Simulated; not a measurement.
Level of theory: DFT PBE, scalar-relativistic, plane waves, PAW. Cutoff 420 eV, Γ-centred meshes of about 0.25 Å⁻¹ or finer for metals and 0.3 Å⁻¹ for insulators (2π included), Gaussian smearing. No spin polarisation.

Temperature and zero-point effects are left out.

Two forms of Mg3O2 were relaxed alike.

A.

```yaml
crystal:
  lattice:
    - [3.04513, 0.00000, 0.00000]
    - [-1.52257, 2.63716, 0.00000]
    - [0.00000, 0.00000, 7.48509]
  atoms:
    - { symbol: Mg, position: [0.66667, 0.33333, 0.33079] }
    - { symbol: Mg, position: [0.33333, 0.66667, 0.66921] }
    - { symbol: Mg, position: [0.00000, 0.00000, 0.00000] }
    - { symbol: O, position: [0.33333, 0.66667, 0.16276] }
    - { symbol: O, position: [0.66667, 0.33333, 0.83724] }
```

B.

```yaml
crystal:
  lattice:
    - [-1.50856, 1.50856, 6.65378]
    - [1.50856, -1.50856, 6.65378]
    - [1.50856, 1.50856, -6.65378]
  atoms:
    - { symbol: Mg, position: [0.66944, 0.66944, 0.00000] }
    - { symbol: Mg, position: [0.33056, 0.33056, 0.00000] }
    - { symbol: Mg, position: [0.00000, 0.00000, 0.00000] }
    - { symbol: O, position: [0.82998, 0.82998, 0.00000] }
    - { symbol: O, position: [0.17002, 0.17002, 0.00000] }
```

Question: Which would you expect to be lower, and how large is the difference?

Answer: A is lower, by 42 meV/atom. A has space group P-3m1 (No. 164), 12.0 Å³/atom and no gap on its mesh; B has space group I4/mmm (No. 139), 12.1 Å³/atom and no gap. Counting O atoms around Mg (those within 1.25 times the shortest such distance or 1.15 times the sum of covalent radii; a slash parts the counts of unlike sites), A has Mg 3/6 and B has Mg 2/5. In A, Mg on a site of symmetry 3m is surrounded by 3 O at 2.16 Å; Mg on a site of symmetry -3m is surrounded by 6 O at 2.14 Å; O has 6 Mg at 2.14–2.16 Å. In B, Mg on a site of symmetry 4mm has 5 O at 2.13–2.14 Å; Mg on a site of symmetry 4/mmm has 2 O at 2.26 Å; O has 6 Mg at 2.13–2.26 Å. Both come from trial cells of a structure search.

Trial moments fell under 0.15 μB along the way in P-3m1 and I4/mmm; another start might hold them. Cells relaxed within their symmetry can be saddle points.

Wall times with 5 atoms in the input, where recorded: PBE single point (4 runs), 9.1 to 26 s each; PBE cell relaxation (2 runs), 44 s to 2.9 min each. They ran on one thread of AMD EPYC (Zen 3). Launch command: `dft run input.yaml --threads 1 --pin off --max-ram 2560MiB --backend cpu --events-out ev --progress --plain --runs-dir out`. This isn't a like-for-like benchmark. The hosts were shared, so the times are rough. The program was a development build.
